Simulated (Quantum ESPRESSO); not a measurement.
# The valence band of CdF2 as photoemission sees it, part 2 of 17

What would valence photoemission of CdF2 look like, and what sets its shape? Spin–orbit coupling is left out of the bands throughout.

Quantum ESPRESSO 7.5; DFT, LDA, plane waves, ultrasoft GBRV pseudopotentials, scalar-relativistic (the session's first sound run).

So far, gap on the k-mesh (eV): step 2 (the base run: self-consistent run) 2.76.

### 3. The base run: levels for the DOS

The levels for the density of states are solved on the fixed potential, without another SCF cycle.

nscf.in

```
&control
  calculation = 'nscf'
  prefix = 'pes'
  outdir = './tmp'
  pseudo_dir = './pp'
  verbosity = 'high'
/
&system
  ibrav = 0
  nat = 3
  ntyp = 2
  ecutwfc = 40.0
  ecutrho = 200.0
  occupations = 'smearing'
  nbnd = 23
  smearing = 'fd'
  degauss = 0.00147
/
&electrons
  conv_thr = 1.8e-08
  mixing_beta = 0.5
  electron_maxstep = 120
  diago_full_acc = .true.
/
ATOMIC_SPECIES
Cd 112.4140 cd_lda_v1.uspp.F.UPF
F 18.9984 f_lda_v1.4.uspp.F.UPF
CELL_PARAMETERS angstrom
 0.000000000 2.694000000 2.694000000
 2.694000000 0.000000000 2.694000000
 2.694000000 2.694000000 0.000000000
ATOMIC_POSITIONS crystal
Cd 0.000000000 0.000000000 0.000000000
F 0.750000000 0.750000000 0.750000000
F 0.250000000 0.250000000 0.250000000
K_POINTS automatic
14 14 14 0 0 0
```

On the command line:

```console
$ OMP_NUM_THREADS=1 mpirun -n 4 pw.x -nk 4 -in nscf.in > nscf.out
```

The program printed:

```text
[banner, memory and clock lines left out]
Program PWSCF v.7.5 starts

          URL

     Atomic positions and unit cell read from directory:
     ./tmp/pes.save/

     Message from routine setup:
     using ibrav=0 with symmetry is DISCOURAGED, use correct ibrav instead

     G-vector sticks info

     bravais-lattice index     =            0
     lattice parameter (alat)  =       7.1997  a.u.
     unit-cell volume          =     263.8878 (a.u.)^3
     number of atoms/cell      =            3
     number of atomic types    =            2
     number of electrons       =        26.00
     number of Kohn-Sham states=           23
     kinetic-energy cutoff     =      40.0000  Ry
     charge density cutoff     =     200.0000  Ry
     Exchange-correlation=  SLA  PZ   NOGX NOGC
                           (   1   1   0   0   0   0   0)

     celldm(1)=   7.199651  celldm(2)=   0.000000  celldm(3)=   0.000000
     celldm(4)=   0.000000  celldm(5)=   0.000000  celldm(6)=   0.000000

     crystal axes: (cart. coord. in units of alat)
               a(1) = (   0.000000   0.707107   0.707107 )
               a(2) = (   0.707107   0.000000   0.707107 )
               a(3) = (   0.707107   0.707107   0.000000 )

     reciprocal axes: (cart. coord. in units 2 pi/alat)
               b(1) = ( -0.707107  0.707107  0.707107 )
               b(2) = (  0.707107 -0.707107  0.707107 )
               b(3) = (  0.707107  0.707107 -0.707107 )

     PseudoPot. # 1 for Cd read from file:
     ./pp/cd_lda_v1.uspp.F.UPF
     Pseudo is Ultrasoft + core correction, Zval = 12.0
     Generated by new atomic code, or converted to UPF format
     Using radial grid of  889 points,  6 beta functions with:
                l(1) =   0
                l(2) =   0
                l(3) =   1
                l(4) =   1
                l(5) =   2
                l(6) =   2
     Q(r) pseudized with  6 coefficients,  rinner =    1.000   1.000   1.000
                                                       1.000   1.000

     PseudoPot. # 2 for F  read from file:
     ./pp/f_lda_v1.4.uspp.F.UPF
     Pseudo is Ultrasoft, Zval =  7.0
     Generated by new atomic code, or converted to UPF format
     Using radial grid of  799 points,  4 beta functions with:
                l(1) =   0
                l(2) =   0
                l(3) =   1
                l(4) =   1
     Q(r) pseudized with  8 coefficients,  rinner =    0.950   0.950   0.950

     atomic species   valence    mass     pseudopotential
     Cd               12.00   112.41400     Cd( 1.00)
     F                 7.00    18.99840     F ( 1.00)

     48 Sym. Ops., with inversion, found

                                    s                        frac. trans.

      isym =  1     identity

 cryst.   s( 1) = (     1          0          0      )
                  (     0          1          0      )
                  (     0          0          1      )

 cart.    s( 1) = (  1.0000000 -0.0000000  0.0000000 )
                  ( -0.0000000  1.0000000  0.0000000 )
                  ( -0.0000000  0.0000000  1.0000000 )

      isym =  2     180 deg rotation - cart. axis [0,0,1]

 cryst.   s( 2) = (     0          1         -1      )
                  (     1          0         -1      )
                  (     0          0         -1      )

 cart.    s( 2) = ( -1.0000000  0.0000000  0.0000000 )
                  (  0.0000000 -1.0000000  0.0000000 )
                  (  0.0000000 -0.0000000  1.0000000 )

      isym =  3     180 deg rotation - cart. axis [0,1,0]

 cryst.   s( 3) = (     0         -1          1      )
                  (     0         -1          0      )
                  (     1         -1          0      )

 cart.    s( 3) = ( -1.0000000 -0.0000000 -0.0000000 )
                  (  0.0000000  1.0000000 -0.0000000 )
                  (  0.0000000  0.0000000 -1.0000000 )

      isym =  4     180 deg rotation - cart. axis [1,0,0]

 cryst.   s( 4) = (    -1          0          0      )
                  (    -1          0          1      )
                  (    -1          1          0      )

 cart.    s( 4) = (  1.0000000  0.0000000 -0.0000000 )
                  ( -0.0000000 -1.0000000 -0.0000000 )
                  ( -0.0000000 -0.0000000 -1.0000000 )

      isym =  5     180 deg rotation - cart. axis [1,1,0]

 cryst.   s( 5) = (    -1          0          1      )
[...]
cart.    s( 5) = ( -0.0000000  1.0000000 -0.0000000 )
[...]
isym =  6     180 deg rotation - cart. axis [1,-1,0]

 cryst.   s( 6) = (     0         -1          0      )
[...]
cart.    s( 6) = (  0.0000000 -1.0000000 -0.0000000 )
[...]
isym =  7      90 deg rotation - cart. axis [0,0,-1]

 cryst.   s( 7) = (     0          1          0      )
[...]
cart.    s( 7) = (  0.0000000  1.0000000  0.0000000 )
[...]
isym =  8      90 deg rotation - cart. axis [0,0,1]

 cryst.   s( 8) = (     1          0         -1      )
[...]
cart.    s( 8) = ( -0.0000000 -1.0000000  0.0000000 )
[...]
isym =  9     180 deg rotation - cart. axis [1,0,1]

 cryst.   s( 9) = (    -1          1          0      )
[...]
cart.    s( 9) = (  0.0000000  0.0000000  1.0000000 )
[...]
isym = 10     180 deg rotation - cart. axis [-1,0,1]

 cryst.   s(10) = (     0          0         -1      )
[...]
cart.    s(10) = ( -0.0000000  0.0000000 -1.0000000 )
[...]
isym = 11      90 deg rotation - cart. axis [0,1,0]

 cryst.   s(11) = (     0          0          1      )
[...]
cart.    s(11) = ( -0.0000000 -0.0000000  1.0000000 )
[...]
isym = 12      90 deg rotation - cart. axis [0,-1,0]

 cryst.   s(12) = (     1         -1          0      )
[...]
cart.    s(12) = (  0.0000000 -0.0000000 -1.0000000 )
[...]
isym = 13     180 deg rotation - cart. axis [0,1,1]

 cryst.   s(13) = (     1          0          0      )
[...]
cart.    s(13) = ( -1.0000000  0.0000000 -0.0000000 )
[...]
isym = 14     180 deg rotation - cart. axis [0,1,-1]

 cryst.   s(14) = (    -1          0          0      )
[...]
cart.    s(14) = ( -1.0000000 -0.0000000  0.0000000 )
[...]
isym = 15      90 deg rotation - cart. axis [-1,0,0]

 cryst.   s(15) = (     0         -1          1      )
[...]
cart.    s(15) = (  1.0000000 -0.0000000 -0.0000000 )
[...]
18.0571  22.4320  22.4320  23.0194  25.5256  27.3681  27.3681

     occupation numbers
[...]
0.0000   0.0000   0.0000   0.0000   0.0000   0.0000   0.0000

          k = 0.3030 0.3030-0.3030 (  1143 PWs)   bands (ev):

[...]
18.3468  22.2721  22.2721  22.6928  25.2800  27.3677  27.3677

     occupation numbers
[...]
0.0000   0.0000   0.0000   0.0000   0.0000   0.0000   0.0000

          k =-0.3536-0.3536 0.3536 (  1158 PWs)   bands (ev):

[...]
18.4547  22.2184  22.2184  22.5652  25.1961  27.3703  27.3703

     occupation numbers
[...]
0.0000   0.0000   0.0000   0.0000   0.0000   0.0000   0.0000

          k = 0.1010-0.0000 0.0000 (  1135 PWs)   bands (ev):

[...]
occupation numbers
[...]
k = 0.1515 0.0505-0.0505 (  1133 PWs)   bands (ev):

[...]
occupation numbers
[...]
k = 0.2020 0.1010-0.1010 (  1131 PWs)   bands (ev):

[...]
occupation numbers
[...]
k = 0.2525 0.1515-0.1515 (  1125 PWs)   bands (ev):

[...]
occupation numbers
[...]
k = 0.3030 0.2020-0.2020 (  1130 PWs)   bands (ev):

[...]
occupation numbers
[...]
k = 0.3536 0.2525-0.2525 (  1126 PWs)   bands (ev):

[...]
occupation numbers
[...]
k =-0.3030-0.4041 0.4041 (  1134 PWs)   bands (ev):

[...]
occupation numbers
[...]
k =-0.2525-0.3536 0.3536 (  1128 PWs)   bands (ev):

[...]
occupation numbers
[...]
k =-0.2020-0.3030 0.3030 (  1132 PWs)   bands (ev):

[...]
k =-0.1515-0.2525 0.2525 (  1127 PWs)   bands (ev):

[...]
k =-0.1010-0.2020 0.2020 (  1124 PWs)   bands (ev):

[...]
k =-0.0505-0.1515 0.1515 (  1141 PWs)   bands (ev):

[...]
k = 0.0000-0.1010 0.1010 (  1135 PWs)   bands (ev):

[...]
k = 0.2020-0.0000 0.0000 (  1138 PWs)   bands (ev):

[...]
k = 0.2525 0.0505-0.0505 (  1134 PWs)   bands (ev):

[...]
k = 0.3030 0.1010-0.1010 (  1118 PWs)   bands (ev):

[...]
k = 0.3536 0.1515-0.1515 (  1120 PWs)   bands (ev):

[...]
k = 0.4041 0.2020-0.2020 (  1123 PWs)   bands (ev):

[...]
k =-0.2525-0.4546 0.4546 (  1129 PWs)   bands (ev):

[...]
k =-0.2020-0.4041 0.4041 (  1136 PWs)   bands (ev):

[...]
k =-0.1515-0.3536 0.3536 (  1130 PWs)   bands (ev):

[...]
k =-0.1010-0.3030 0.3030 (  1122 PWs)   bands (ev):

[...]
k =-0.0505-0.2525 0.2525 (  1122 PWs)   bands (ev):

[...]
k =-0.0000-0.2020 0.2020 (  1133 PWs)   bands (ev):

[...]
k = 0.3030-0.0000 0.0000 (  1118 PWs)   bands (ev):

[...]
k = 0.3536 0.0505-0.0505 (  1119 PWs)   bands (ev):

[...]
k =-0.2020-0.5051 0.5051 (  1123 PWs)   bands (ev):

[...]
k =-0.1515-0.4546 0.4546 (  1129 PWs)   bands (ev):

[...]
k =-0.1010-0.4041 0.4041 (  1126 PWs)   bands (ev):

[...]
k = 0.4041-0.0000 0.0000 (  1110 PWs)   bands (ev):

[...]
k = 0.0000-0.4041 0.4041 (  1123 PWs)   bands (ev):

[...]
k = 0.5556 0.0505-0.0505 (  1118 PWs)   bands (ev):

[...]
k = 0.0000-0.5051 0.5051 (  1135 PWs)   bands (ev):

[...]
k = 0.6061-0.0000 0.0000 (  1130 PWs)   bands (ev):

[...]
k =-0.7071 0.0000 0.0000 (  1138 PWs)   bands (ev):

[...]
k = 0.2020 0.1010 0.0000 (  1132 PWs)   bands (ev):

[...]
k = 0.2525 0.1515-0.0505 (  1130 PWs)   bands (ev):

[...]
k = 0.3030 0.2020-0.1010 (  1124 PWs)   bands (ev):

[...]
k = 0.3536 0.2525-0.1515 (  1130 PWs)   bands (ev):

[...]
k = 0.3030 0.1010 0.0000 (  1127 PWs)   bands (ev):

[...]
k = 0.3536 0.1515-0.0505 (  1123 PWs)   bands (ev):

[...]
k = 0.4041 0.2020-0.1010 (  1126 PWs)   bands (ev):

[...]
k = 0.4041 0.1010-0.0000 (  1125 PWs)   bands (ev):

[...]
k = 0.4546 0.1515-0.0505 (  1124 PWs)   bands (ev):

[...]
k = 0.5051 0.1010 0.0000 (  1121 PWs)   bands (ev):

[...]
k = 0.0000-0.4041 0.5051 (  1128 PWs)   bands (ev):

[...]
k = 0.0000-0.5051 0.6061 (  1129 PWs)   bands (ev):

[...]
k =-0.7071 0.1010 0.0000 (  1130 PWs)   bands (ev):

[...]
k = 0.4041 0.2020 0.0000 (  1131 PWs)   bands (ev):

[...]
k =-0.1010-0.4041 0.6061 (  1128 PWs)   bands (ev):

[...]
k =-0.0505-0.3536 0.5556 (  1127 PWs)   bands (ev):

[...]
k =-0.0000-0.3030 0.5051 (  1126 PWs)   bands (ev):

[...]
occupation numbers
[...]
k =-0.1010-0.5051 0.7071 (  1124 PWs)   bands (ev):

[...]
occupation numbers
[...]
k =-0.0505-0.4546 0.6566 (  1132 PWs)   bands (ev):

[...]
occupation numbers
[...]
k =-0.0000-0.4041 0.6061 (  1127 PWs)   bands (ev):

[...]
occupation numbers
[...]
k =-0.7071 0.2020-0.0000 (  1134 PWs)   bands (ev):

[...]
17.1348  19.2709  24.4692  24.6716  25.2281  27.7141  30.7653

     occupation numbers
[...]
0.0000   0.0000   0.0000   0.0000   0.0000   0.0000   0.0000

          k =-0.1010-0.4041 0.7071 (  1131 PWs)   bands (ev):

[...]
16.3673  19.9943  23.2675  25.1302  25.4945  28.5072  28.7446

     occupation numbers
[...]
0.0000   0.0000   0.0000   0.0000   0.0000   0.0000   0.0000

          k =-0.0505-0.3536 0.6566 (  1130 PWs)   bands (ev):

   -15.4956 -15.4920  -0.6943  -0.3486  -0.2684  -0.0878  -0.0260   0.8113
     1.7637   2.7302   2.7855   3.7264   4.3256  12.0654  14.9527  15.8233
    16.2265  20.1515  23.1676  25.2532  25.2549  28.7095  28.8593

     occupation numbers
     1.0000   1.0000   1.0000   1.0000   1.0000   1.0000   1.0000   1.0000
     1.0000   1.0000   1.0000   1.0000   1.0000   0.0000   0.0000   0.0000
     0.0000   0.0000   0.0000   0.0000   0.0000   0.0000   0.0000

          k =-0.7071 0.3030-0.0000 (  1134 PWs)   bands (ev):

   -15.5248 -15.4599  -0.7266  -0.2746  -0.2405  -0.1371  -0.0409   0.8157
     1.7188   2.4657   3.0853   3.7086   4.3460  12.1224  15.2392  15.4338
    16.1815  20.0516  23.4407  24.9969  25.2463  28.5280  29.5647

     occupation numbers
     1.0000   1.0000   1.0000   1.0000   1.0000   1.0000   1.0000   1.0000
     1.0000   1.0000   1.0000   1.0000   1.0000   0.0000   0.0000   0.0000
     0.0000   0.0000   0.0000   0.0000   0.0000   0.0000   0.0000

     the Fermi energy is     6.1332 ev
     (compare with:     5.9893 eV, computed in scf)

     XML data file, pseudopotentials, collected wavefunctions

                                        0.00s GPU  (    1492 calls)
```

It took 9.2 s on 4 MPI ranks of Intel Xeon Platinum 8488C (Sapphire Rapids), shared host; 36 s of CPU time.

This step gave:

```yaml
fermi_energy: 6.133 eV
```

(Part 2 of 17 ends here.)

[Logs are printed without paths, hosts, clocks, repeated set-up lines and the standing remarks that a program may print on its own settings, such as how far it seeks lower states.]

[Hosts, paths, dates, database ids (printed as entryN), source tags and the programs' standing remarks are cut or masked in the printed files.]

[Maps of the electrostatic potential energy from the unnamed code leave out the sawtooth potential of an applied field or a dipole correction, so their vacuum need not be flat; work functions include it.]

[Peak lists hold at most the 14 tallest peaks of each spectrum; further lines can be left out.]
